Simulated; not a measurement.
Level of theory: DFT PBE, scalar-relativistic, plane waves, PAW. All cells share a 420 eV cutoff and Γ-centred k meshes spaced at most about 0.3 Å⁻¹ (about 0.25 or finer for metals, 2π included). No spin polarisation in the final relaxations.

All energies are static (0 K, no zero-point motion).

Two relaxed structures of LaPt₂:

A.

```
La Pt
1.0
    -2.72348    2.72348    2.64282
     2.72348   -2.72348    2.64282
     2.72348    2.72348   -2.64282
La Pt
1 2
Direct
  0.00000 0.00000 0.00000
  0.75000 0.25000 0.50000
  0.25000 0.75000 0.50000
```

B.

```
La Pt
1.0
     4.50796    0.00000    0.00000
    -2.25398    3.90401    0.00000
     0.00000    0.00000    3.97328
La Pt
1 2
Direct
  0.00000 0.00000 0.00000
  0.66667 0.33333 0.50000
  0.33333 0.66667 0.50000
```

Question: Which is lower in energy, and by how much?

Answer: B is lower, by 242 meV/atom. A has space group I4/mmm (No. 139), 26.1 Å³/atom and no gap on its mesh; B has the AlB2 type, space group P6/mmm (No. 191), 23.3 Å³/atom and no gap. Counting all near atoms (those within 1.25 times the shortest distance at each site; a plus sign parts nearer from farther groups), A has La 8, Pt 2+4 and B has La 12+2, Pt 3. The denser one is the lower, and pressure would at first widen the difference. Both come from invented guesses. The part of the Crystallography Open Database at hand lists LaPt2 in space group No. 227, which no cell shown has.

Spin–orbit coupling, which can matter for Pt, is left out. A magnetic state wasn't ruled out in cells without spin, among them P6/mmm. Cells relaxed within their symmetry can be saddle points.

Of two of the runs behind this (PBE cell relaxation; inputs of 3 atoms), the shorter took 30 s of wall time and the longer 58 s, on one thread of Intel Xeon 6975P-C (Granite Rapids). Launch command: `dft run input.yaml --threads 1 --pin off --max-ram 2560MiB --backend cpu --events-out ev --progress --plain --runs-dir out`. The hosts were shared with other jobs. The program was a development build.
